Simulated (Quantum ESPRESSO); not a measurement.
CuO:

```
Cu O
1.0
     3.17953    0.00000    0.00000
    -1.58977    2.75356    0.00000
     0.00000    0.00000    4.43149
Cu O
2 2
Direct
  0.00000 0.00000 0.00000
  0.00000 0.00000 0.50000
  0.33333 0.66667 0.25000
  0.66667 0.33333 0.75000
```

Measurements of this composition are mostly on another form, of space group No. 15.

Base run:

- Program: Quantum ESPRESSO 7.5
- Functional: LDA
- Potentials or basis: JTH 2.0 LDA
- Cutoff: 735 eV
- Density cutoff: 4408 eV
- k mesh: 10 × 10 × 6
- Occupations: fermi-dirac, width 0.05 eV
- Spin: no spin polarisation

Its results: band gap on the k mesh none (metal or under the smearing width); pressure -10.0 GPa.

The run is repeated on the same cell with these changes: potentials or basis from JTH 2.0 LDA to GBRV 1.5 LDA; cutoff from 735 eV to 762 eV; density cutoff from 4408 eV to 6095 eV; form of the lda correlation from PW92 to PZ81. What comes out?

Band gap on the k mesh none (metal or under the smearing width); pressure -9.4 GPa.

Caveats: the run has no spin polarisation; semilocal functionals often make such compounds metallic where correlation or magnetic order opens a gap, which also shifts bond lengths.

Of two timed runs behind this (LDA band structure; inputs of 4 atoms), the shorter took 2.2 min of wall time and the longer 2.6 min, on one thread of Intel Xeon Platinum 8259CL (Skylake/Cascade Lake). The hosts were shared with other jobs.
